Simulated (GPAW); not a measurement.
SiC in GPAW: convergence with bands over the usual count

Input of the first run (bands over the usual count 0.72); the others differ in this setting and in those tied to it:

Contents of run.py:

```python
from ase.dft.bandgap import bandgap
from ase.io import read, write
from ase.units import GPa
from gpaw import GPAW, PW

atoms = read('SiC.xyz')

calc = GPAW(mode=PW(800),
            xc='MGGA_X_R2SCAN+MGGA_C_R2SCAN',
            kpts={'size': (10, 10, 10), 'gamma': True},
            occupations={'name': 'fermi-dirac', 'width': 0.05},
            nbands=8,
            convergence={'density': 1e-05, 'energy': 1e-05},
            maxiter=100,
            txt='gpaw.txt')
atoms.calc = calc
energy = atoms.get_potential_energy()
forces = atoms.get_forces()
stress = atoms.get_stress()
calc.write('gs.gpw')
write('result.traj', atoms)
print(f'Energy: {energy:.6f} eV')
print('Forces (eV/A):')
print(forces.round(4))
print('Stress (GPa):', (stress / GPa).round(3))
print('Fermi level:', round(calc.get_fermi_level(), 4), 'eV')
print(f'Gap: {bandgap(calc)[0]:.4f} eV, direct: {bandgap(calc, direct=True)[0]:.4f} eV')
```

File SiC.xyz:

```xyz
2
Lattice="0.0000000000 2.4175119100 2.4175119100 2.4175119100 0.0000000000 2.4175119100 2.4175119100 2.4175119100 0.0000000000" Properties=species:S:1:pos:R:3 pbc="T T T"
Si     0.0000000000      0.0000000000      0.0000000000
C      2.4175119100      2.4175119100      2.4175119100
```

Potentials or basis: GPAW PAW data sets (gpaw-data 1.2.1), pw.

Command:

```console
$ OMP_NUM_THREADS=1 python run.py
```

The cell was built by a generator and needn't be a form met in nature.

Hardware: 1 thread of Arm Neoverse V1, with other jobs on the host.

```tsv
bands over the usual count	energy less the tightest run, at zero smearing (meV/atom)	SCF cycles	CPU time (s)	peak memory (GiB)
0.72	0.00	10	42	0.21
0.8	0.00	10	47	0.21
0.9	0.00	10	52	0.21
1	0.00	10	56	0.21
1.3	0.00	10	73	0.21
1.7	0.00	10	88	0.22
2.5	0.00	10	130	0.23
```

Against the tightest run, the energy stays within 1 meV/atom from 0.72 on. The tightest run that finished is the yardstick and may itself not be fully converged.

Caveat, for the tightest run too: the pressure on the cell as given is tens of GPa; the PAW data sets were made with another functional, which shifts forces and pressure a little.
